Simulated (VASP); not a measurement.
GeBr4:

```
CELL_PARAMETERS angstrom
3.48993 2.01491 3.69867
-3.48993 2.01491 3.69867
0.00000 -4.02983 3.69867
ATOMIC_POSITIONS crystal
Ge 0.50000 0.50000 0.50000
Br 0.11234 0.11234 0.11234
Br 0.88766 0.88766 0.88766
Br 0.30304 0.30304 0.30304
Br 0.69696 0.69696 0.69696
```

The cell was built by a generator and needn't be a form met in nature.

| Property | Result |
| --- | --- |
| Program | VASP 6.6.1 |
| Task | relaxation of cell and atoms |
| Functional | PBE |
| Potentials or basis | VASP PAW PBE potentials, release 64 (Ge_d, Br) |
| Cutoff | 520 eV |
| k mesh | 3 × 3 × 3 |
| Occupations | gaussian, width 0.15 eV |
| Spin | no spin polarisation |

At the start: pressure 21.2 GPa; volume 31.21 Å³/atom.

Task: How do energy, volume and symmetry change on relaxing?

Result: Over 12 steps the energy falls by 1094.7 meV/atom and the volume is 37.41 Å³/atom (+19.9 %); space group R-3m (No. 166, to 0.05 Å).

Step by step:
```csv
step,energy change (eV),largest force (eV/Å),pressure (GPa),volume (Å³)
1,0.0000,6.8787,21.16,156.05
2,-2.2843,1.3534,-4.57,249.42
3,-5.3296,0.6963,-1.89,194.89
4,-5.3953,0.6280,-1.49,192.10
5,-5.4386,0.5042,0.06,186.14
6,-5.4425,0.5303,-0.33,187.49
7,-5.4418,0.5162,0.10,186.87
8,-5.4568,0.3006,0.14,186.56
9,-5.4601,0.1510,0.39,186.38
10,-5.4702,0.1229,-0.11,187.51
11,-5.4714,0.1096,-0.38,187.96
12,-5.4734,0.0344,0.18,187.07
```

Final structure:
```yaml
crystal:
  lattice:
    - [3.48473, 2.01191, 4.44700]
    - [-3.48473, 2.01191, 4.44700]
    - [0.00000, -4.02382, 4.44700]
  atoms:
    - { symbol: Ge, position: [0.50000, 0.50000, 0.50000] }
    - { symbol: Br, position: [0.09136, 0.09136, 0.09136] }
    - { symbol: Br, position: [0.90864, 0.90864, 0.90864] }
    - { symbol: Br, position: [0.31345, 0.31345, 0.31345] }
    - { symbol: Br, position: [0.68655, 0.68655, 0.68655] }
```

Caveat: the volume moved by over 15 % at a fixed basis, so the end points are rough.

Cost: the PBE cell relaxation behind this (5 atoms in its input) took 59 s of wall time on one MPI rank of Intel Xeon 6975P-C (Granite Rapids). Command: `mpirun -np 1 vasp_std > vasp.out`. The host was shared with other jobs, which can slow a run.
